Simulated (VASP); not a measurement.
**BPt: equilibrium volume by level of theory**

```cif
data_structure
_symmetry_space_group_name_H-M 'I4/mmm'
_symmetry_Int_Tables_number 139
_cell_length_a 3.2226
_cell_length_b 3.2226
_cell_length_c 4.5033
_cell_angle_alpha 90.000
_cell_angle_beta 90.000
_cell_angle_gamma 90.000
_cell_volume 46.77
loop_
_atom_site_label
_atom_site_type_symbol
_atom_site_symmetry_multiplicity
_atom_site_Wyckoff_symbol
_atom_site_fract_x
_atom_site_fract_y
_atom_site_fract_z
_atom_site_occupancy
B1 B 2 b 0.00000 0.00000 0.50000 1
Pt1 Pt 2 a 0.00000 0.00000 0.00000 1
```

```csv
rung,level,program and potentials,cutoff (eV),k mesh,smearing,equilibrium volume (Å³/atom),notes
GGA,PBE,"VASP, PBE PAW files B, Pt, 600 eV",600,12 × 12 × 12,gaussian 0.05,11.65,-
meta-GGA,SCAN,"VASP, PBE PAW files B, Pt, 600 eV",600,12 × 12 × 12,gaussian 0.05,11.22,potentials made for PBE
meta-GGA,r2SCAN,"VASP, PBE PAW files B, Pt, 600 eV",600,12 × 12 × 12,gaussian 0.05,11.55,potentials made for PBE
meta-GGA + dispersion,r2SCAN+D3(BJ),"VASP, PBE PAW files B, Pt, 600 eV",600,12 × 12 × 12,gaussian 0.05,11.40,potentials made for PBE
hybrid,r2SCANh,"VASP, PBE PAW files B, Pt, 600 eV",600,6 × 6 × 6,gaussian 0.05,11.37,coarse mesh; potentials made for PBE
```

Task: relaxation of cell and atoms. All rows: no spin polarisation. Smearing widths are in eV. For a metal such meshes aren't converged. Meshes differ between rows, which moves values too. Meshes are those of the run's cell of 2 atoms unless a note names another. Relaxations start from the cell shown or near it and stop with a little pressure left. Runs on faulty files, with rough fits or with known faults for this quantity aren't shown. No row holds spin-orbit coupling.

By rung: GGA 11.65; meta-GGA 11.22 to 11.55; meta-GGA + dispersion 11.40; hybrid on coarse meshes 11.37 (Å³/atom).

Wall times with 2 atoms in the input: PBE cell relaxation, 2.5 min; r2SCAN+D3(BJ) cell relaxation, 13 min; r2SCAN cell relaxation, 15 min; SCAN cell relaxation, 18 min; r2SCANh cell relaxation, 81 min. They ran on one MPI rank of Intel Xeon Platinum 8375C (Ice Lake) or Intel Xeon Platinum 8488C (Sapphire Rapids). Launch command: `mpirun -np 1 vasp_std > vasp.out`. The times give a sense of scale, and aren't a controlled comparison. The hosts were shared with other jobs.
